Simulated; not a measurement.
All numbers below come from DFT PBE, scalar-relativistic, plane waves, PAW. Settings: cutoff 420 eV, Γ-centred meshes spaced at most about 0.3 Å⁻¹, and about 0.25 Å⁻¹ or finer for metals (2π included), Gaussian smearing. No spin polarisation.

All energies are static (0 K, no zero-point motion).

Question: Order these relaxed structures of SiSnTeSe3 by energy, lowest first, with the energy over the lowest of them.
A.

```xyz
6
Lattice="7.1569 0.0000 0.0000 -3.5784 6.1980 0.0000 0.0000 0.0000 3.6733" Properties=species:S:1:pos:R:3 pbc="T T T"
Si    0.0000    0.0000    2.3326
Sn    3.5784    2.0660    0.6417
Te    0.0000    4.1320    2.3538
Se   -1.9317    5.2473    0.7165
Se    0.0000    1.9015    0.7165
Se    1.9317    5.2473    0.7165
```

B.

```xyz
6
Lattice="5.5464 0.0000 0.0000 0.0000 5.5464 0.0000 0.0000 0.0000 5.8555" Properties=species:S:1:pos:R:3 pbc="T T T"
Si    0.0000    0.0000    0.0000
Sn    2.7732    2.7732    0.0000
Te    2.7732    2.7732    2.9277
Se    0.0000    2.7732    2.9277
Se    2.7732    0.0000    2.9277
Se    0.0000    0.0000    2.9277
```

Answer: A (0 meV/atom), B (395 meV/atom). Forms: A P3m1; B P4/mmm. Both come from invented guesses. Even the lowest of the cells shown lies +0.18 eV/atom against the elements.

These runs have no spin–orbit coupling, which can matter for Te. Cells relaxed within their symmetry can be saddle points. Some types were kept out of the candidates beforehand, so the set may lack a known form.
